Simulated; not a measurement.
Level of theory: DFT PBE, scalar-relativistic, plane waves, PAW. All cells share a 420 eV cutoff and Γ-centred k meshes spaced at most about 0.3 Å⁻¹ (about 0.25 or finer for metals, 2π included). No spin polarisation.

All energies are static (0 K, no zero-point motion).

Two forms of GaS5 were relaxed alike.

A.

```yaml
crystal:
  lattice:
    - [-3.42577, 3.42577, 2.54893]
    - [3.42577, -3.42577, 2.54893]
    - [3.42577, 3.42577, -2.54893]
  atoms:
    - { symbol: Ga, position: [0.25000, 0.75000, 0.50000] }
    - { symbol: S, position: [0.82488, 0.77350, 0.51171] }
    - { symbol: S, position: [0.68683, 0.17512, 0.94862] }
    - { symbol: S, position: [0.26179, 0.31317, 0.48829] }
    - { symbol: S, position: [0.22650, 0.73821, 0.05138] }
    - { symbol: S, position: [0.00000, 0.00000, 0.00000] }
```

B.

```yaml
crystal:
  lattice:
    - [4.96056, 0.00000, 0.00000]
    - [0.00000, 4.96056, 0.00000]
    - [0.00000, 0.00000, 4.87521]
  atoms:
    - { symbol: Ga, position: [0.00000, 0.00000, 0.00000] }
    - { symbol: S, position: [0.00000, 0.50000, 0.50000] }
    - { symbol: S, position: [0.50000, 0.00000, 0.50000] }
    - { symbol: S, position: [0.00000, 0.50000, 0.00000] }
    - { symbol: S, position: [0.50000, 0.00000, 0.00000] }
    - { symbol: S, position: [0.00000, 0.00000, 0.50000] }
```

Task: Which would you expect to be lower, and how large is the difference?

Result: They are level within the accuracy (3 meV/atom apart, with A the lower in these runs). A has space group I-4 (No. 82), 19.9 Å³/atom and no gap on its mesh; B has space group P4/mmm (No. 123), 20.0 Å³/atom and no gap. Counting S atoms around Ga (those within 1.25 times the shortest such distance or 1.15 times the sum of covalent radii), A has Ga 4 and B has Ga 6. A holds S–S units of three or more atoms (shortest 2.39 Å); in B the shortest S–S distance is 2.44 Å, near bonding range too. Even the lower one lies +0.21 eV/atom against the reference forms of the elements (uncorrected), so neither is stable at this level. In A, Ga has 4 S at 2.42 Å; S on a site of symmetry 1 is surrounded by 1 S at 2.39 Å, 1 Ga at 2.42 Å and 2 S at 2.60 Å; S on a site of symmetry -4 is surrounded by 4 S at 2.39 Å. In B, around Ga lie 6 S at 2.44–2.48 Å; around S on a site of symmetry mmm lie 4 S at 2.44–2.48 Å; around S on a second site of symmetry mmm lie 2 S at 2.44 Å and 2 Ga at 2.48 Å; 1 more site not described. Both come from invented guesses.

The k mesh leaves some 4 meV/atom of noise in the energy of each metallic cell. In I-4, P4/mmm an odd number of electrons in the primitive cell allows no gap without spin; a larger cell or a magnetic state could open one. Cells relaxed within their symmetry can be saddle points.

The near-tie between four- and six-coordinate gallium says little about which environment gallium prefers, because the sulfur framework changes as well. The more telling result is the +0.21 eV/atom of the lower form, since gallium and sulfur readily form stable binary sulfides. The penalty probably lies in the sulfur sublattice. Elemental sulfur favours two short, directional bonds per atom and keeps its remaining valence electrons as lone pairs. Here, instead, some sulfur atoms have four sulfur neighbours, at 2.39 Å in A and 2.44–2.48 Å in B, all well beyond a normal single bond. These contacts are better read as weak, electron-rich multicentre interactions than as ordinary polysulfide links, and this suggests that Ga–S bonding cannot repay the loss of strong S–S bonds. The result therefore counts against these two frameworks, not against every sulfur-rich gallium sulfide: structures with discrete polysulfide chains, or a mixture of a known gallium sulfide and sulfur, would avoid much of this cost.
